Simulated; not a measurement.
Computed with an electronic-structure code, DFT PBE, scalar-relativistic, plane waves, PAW. All cells share a 420 eV cutoff and Γ-centred k meshes spaced at most about 0.3 Å⁻¹ (about 0.25 or finer for metals, 2π included). No spin polarisation.

Each guess is relaxed in cell and atoms at zero pressure, on a coarse mesh first where it starts far from rest and then on a converged one. The steps can't lower the symmetry of the start, but it can rise. Energies are static (0 K, no zero-point motion).

Two unrelaxed guesses for Nb2C3:

Guess 1.

```
CELL_PARAMETERS angstrom
3.77111 0.00000 0.00000
0.00000 3.77111 0.00000
0.00000 0.00000 5.79462
ATOMIC_POSITIONS crystal
Nb 0.50000 0.50000 0.74769
Nb 0.50000 0.50000 0.25231
C 0.50000 0.50000 0.50000
C 0.00000 0.50000 0.00000
C 0.50000 0.00000 0.00000
```

Guess 2.

```
CELL_PARAMETERS angstrom
3.20388 0.00000 0.00000
0.00000 3.20388 0.00000
0.00000 0.00000 5.93701
ATOMIC_POSITIONS crystal
Nb 0.50000 0.00000 0.25601
Nb 0.00000 0.50000 0.74399
C 0.00000 0.00000 0.00000
C 0.50000 0.00000 0.63162
C 0.00000 0.50000 0.36838
```

Question: Do they relax into the same structure? If not, which is lower?

Answer: No. Guess 2 ends lower, by 0.61 eV/atom. Guess 1: P4/mmm at 16.5 Å³/atom → P4/mmm at 14.8 Å³/atom; Guess 2: P-4m2 at 12.2 Å³/atom → P-4m2 at 11.2 Å³/atom. Counting C atoms around Nb (those within 1.25 times the shortest such distance or 1.15 times the sum of covalent radii), the end of guess 1 has Nb 5 and the end of guess 2 has Nb 7. End of guess 1. Conventional cell: a = 3.269 Å, c = 6.914 Å. Around Nb lie 1 C at 2.02 Å, 4 C at 2.18 Å and 1 Nb at 2.88 Å; C on a site of symmetry 4/mmm has 2 Nb at 2.02 Å; around C on a site of symmetry mmm lie 4 Nb at 2.18 Å and 4 C at 2.31 Å. End of guess 2. Conventional cell: a = 3.095 Å, c = 5.854 Å. Around Nb lie 7 C at 2.19–2.31 Å; C on a site of symmetry -4m2 is surrounded by 4 Nb at 2.19 Å and 4 C at 2.52 Å; C on a site of symmetry 2mm is surrounded by 5 Nb at 2.23–2.31 Å and 2 C at 2.52 Å.

Cells without such a test can be saddle points. Shaken at random and relaxed again, the end of guess 1 falls into a cell with space group C2/m (No. 12), 0.87 eV/atom lower and the lowest form computed, so it is a saddle point or a shallow minimum. Even the lowest of the cells shown lies +0.57 eV/atom against the elements. Some structure types and database cells were kept out of the candidates from the start, so a known form may be missing.
